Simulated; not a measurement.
two structures of Al3Ag, a comparison of enthalpies under pressure

With the program's Python interface.

Notebook, run cell by cell (the value of a cell's last expression is shown):

In [1]:
```python
from dataclasses import dataclass
import warnings

import dft as az
import numpy as np
```

In [2]:
```python
@dataclass
class Options:
    functional: str = "pbesol"
    cutoff: int = 500
    kspacing: float = 0.27
    occupations: str = "cold"
    sigma: float = 0.1


cfg = Options()
```

In [3]:
```python
def cu3au(a_site, b_site, a):
    return (
        az.Lattice.cubic(a)
        .space_group(221)
        .atom(a_site, (0, 0, 0))
        .atom(b_site, (0, 0.5, 0.5))
    )
```

In [4]:
```python
def reo3(A, B, a):
    return (
        az.Lattice.cubic(a)
        .space_group(221)
        .atom(A, (0, 0, 0))
        .atom(B, (0.5, 0, 0))
    )
```

In [5]:
```python
def ground_state(name, crystal, pressure=0.0):
    calc = crystal.calculation()
    calc = calc.functional(cfg.functional)
    calc = calc.basis(cfg.cutoff)
    calc = calc.kpoints(spacing=cfg.kspacing)
    calc = calc.occupations(cfg.occupations, width=cfg.sigma)
    calc = calc.relax(force_tolerance=0.03, max_steps=60, cell=True, pressure=pressure)
    return calc.run(threads=1, backend="cpu")
```

In [6]:
```python
def volume_per_atom(outcome):
    return abs(np.linalg.det(outcome.lattice.cell_ang)) / len(outcome.lattice.sites)
```

In [7]:
```python
warnings.simplefilter("ignore", az.DeckWarning)

phases = {}
phases["Cu3Au"] = cu3au("Ag", "Al", 4.08)
phases["ReO3"] = reo3("Ag", "Al", 4.45)
```

In [8]:
```python
# H = E + PV, with 1 eV per cubic angstrom equal to 160.2 GPa
pressures = [0, 20, 40, 60]
enthalpy, volume = {name: [] for name in phases}, {name: [] for name in phases}
for p in pressures:
    for name, crystal in phases.items():
        o = ground_state(name, crystal, pressure=p)
        volume[name].append(volume_per_atom(o))
        enthalpy[name].append(o.report["energy_sigma0_ev"] / len(o.lattice.sites) + p * volume[name][-1] / 160.21766)
gap = np.array(enthalpy["ReO3"]) - np.array(enthalpy["Cu3Au"])
rows = [(p, va, vb, 1000 * d) for p, va, vb, d in zip(pressures, volume["Cu3Au"], volume["ReO3"], gap)]
print("| P (GPa) | V Cu3Au (A^3/atom) | V ReO3 (A^3/atom) | H(ReO3) - H(Cu3Au) (meV/atom) |")
print("| --- | --- | --- | --- |")
for row in rows:
    print(f"| {row[0]:d} | {row[1]:.3f} | {row[2]:.3f} | {row[3]:+.1f} |")
crossings = [p0 - g0 * (p1 - p0) / (g1 - g0) for p0, p1, g0, g1 in zip(pressures, pressures[1:], gap, gap[1:]) if g0 * g1 < 0]
print("crossing near", [round(float(p), 1) for p in crossings], "GPa") if crossings else print("no crossing in this range")
```
```text
| P (GPa) | V Cu3Au (A^3/atom) | V ReO3 (A^3/atom) | H(ReO3) - H(Cu3Au) (meV/atom) |
| --- | --- | --- | --- |
| 0 | 16.391 | 28.774 | +736.1 |
| 20 | 14.060 | 22.143 | +1931.5 |
| 40 | 12.799 | 19.466 | +2842.5 |
| 60 | 11.935 | 17.799 | +3620.7 |
no crossing in this range
```

At a fixed pressure a relaxation lowers the enthalpy F + PV, while F alone can rise. For the metals among these phases the mesh is modest: differences between phases can be off by up to 40 meV an atom. Only these two structures are compared, at zero temperature and with their symmetry kept; either may be hypothetical, and another phase may be lower than both. Differences under about 40 meV an atom lie within the error of mesh and functional. The cells are prototypes set up for this calculation and needn't exist. Run time: 90 s on 1 thread of Arm Neoverse V1, on a shared host, peak memory 0.47 GiB.

(Lines on the test bed's own set-up are left out of the output.)
